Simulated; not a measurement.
CF4 with an F vacancy: Gradients around a point defect

Defect: an F vacancy, cell charge +1, 39 atoms; a supercell of CF4 (space group C2/c) built from a computed structure from the Materials Project (it need not be an observed phase), with the ions relaxed around the defect (PBE).

```
CELL_PARAMETERS angstrom
-4.11776 4.18288 7.11250
-4.11776 -4.18288 7.11250
12.37618 0.00000 -7.11250
ATOMIC_POSITIONS crystal
C 0.15895 0.60078 0.51150
C 0.64858 0.09512 0.49454
C 0.67094 0.59107 0.00625
C 0.15555 0.02257 0.94840
C 0.82920 0.40787 0.49412
C 0.33920 0.90792 0.49992
C 0.34386 0.40680 0.99799
C 0.85326 0.91237 0.00523
F 0.67670 0.78274 0.15497
F 0.65571 0.28530 0.64401
F 0.16696 0.79350 0.66442
F 0.47584 0.58338 0.85619
F 0.96809 0.08797 0.85803
F 0.96855 0.59881 0.36540
F 0.45699 0.08929 0.34496
F 0.84434 0.71918 0.85517
F 0.34335 0.22346 0.85174
F 0.33139 0.71645 0.34981
F 0.82511 0.22484 0.34598
F 0.53335 0.41407 0.14764
F 0.03301 0.91268 0.15144
F 0.01420 0.40776 0.64019
F 0.53311 0.91452 0.64949
F 0.64170 0.40792 0.45383
F 0.16138 0.91098 0.47066
F 0.16236 0.39612 0.95955
F 0.66278 0.93152 0.96995
F 0.83382 0.59734 0.53776
F 0.33426 0.08853 0.53095
F 0.33315 0.59455 0.03377
F 0.87220 0.08928 0.04312
F 0.33923 0.59997 0.54468
F 0.82890 0.09038 0.52557
F 0.84755 0.58776 0.03404
F 0.33565 0.10421 0.04590
F 0.16190 0.42083 0.47973
F 0.65109 0.91434 0.46264
F 0.67975 0.41070 0.97738
F 0.16366 0.87892 0.94481
```

Atom numbers follow the list; atoms alike are taken as one site, whose name carries the number of the first.

The vacancy sits at fractional position (0.1644, 0.2782, 0.1483).

Method: Kohn–Sham DFT, r2SCAN, plane waves and PAW, scalar-relativistic, 500 eV cutoff, Γ-centred 3×3×3 k-points, Fermi–Dirac smearing 0.01 eV, cell charge +1.

V_zz is the principal component of the electric field gradient with the largest magnitude, and η = (V_xx − V_yy)/V_zz.

Problem. What gradients do the nuclei at and around the defect feel?

Solution. The run is not spin-polarised.

```
site  atoms alike  distance (Å)  V_zz (10²¹ V/m²)     η
  C4            1          1.79              2.86  0.01
 F35            1          2.04              26.2  0.62
 F13            1          2.11              26.2  0.62
 F39            1          2.34              26.1  0.63
 F31            1          2.79              28.3  0.03
 F24            1          2.89              28.5  0.01
  C7            1          4.52              0.14  0.97
 F17            1          5.22              28.6  0.01
```

The nearest sites are listed, then the nearest (where missing) and the farthest of each element: 8 of 39 sites, with |V_zz| up to 28.7 on the others.

In the pure host the sites of C and F aren't cubic and carry a gradient already, which isn't given here, so their values aren't the defect's effect alone.

The defect repeats with the cell of 39 atoms, so it feels its images. F17 lies about as near to a second image as to the first, so V_zz and η there (zeros too) aren't those beside a lone defect. A uniform background compensates the cell's charge. Where η is near 1 the sign of V_zz means little. At these positions the forces reach 0.7 eV/Å with r2SCAN.

Timing: the run behind this (39 atoms in its input) took 2.3 min of wall time on 4 threads of Arm Neoverse V2. The command was `dft run input.yaml --threads 4 --pin off --max-ram 8192MiB --backend cpu --events-out ev --progress --plain --runs-dir out`. The machine was shared, and the program was a development build.
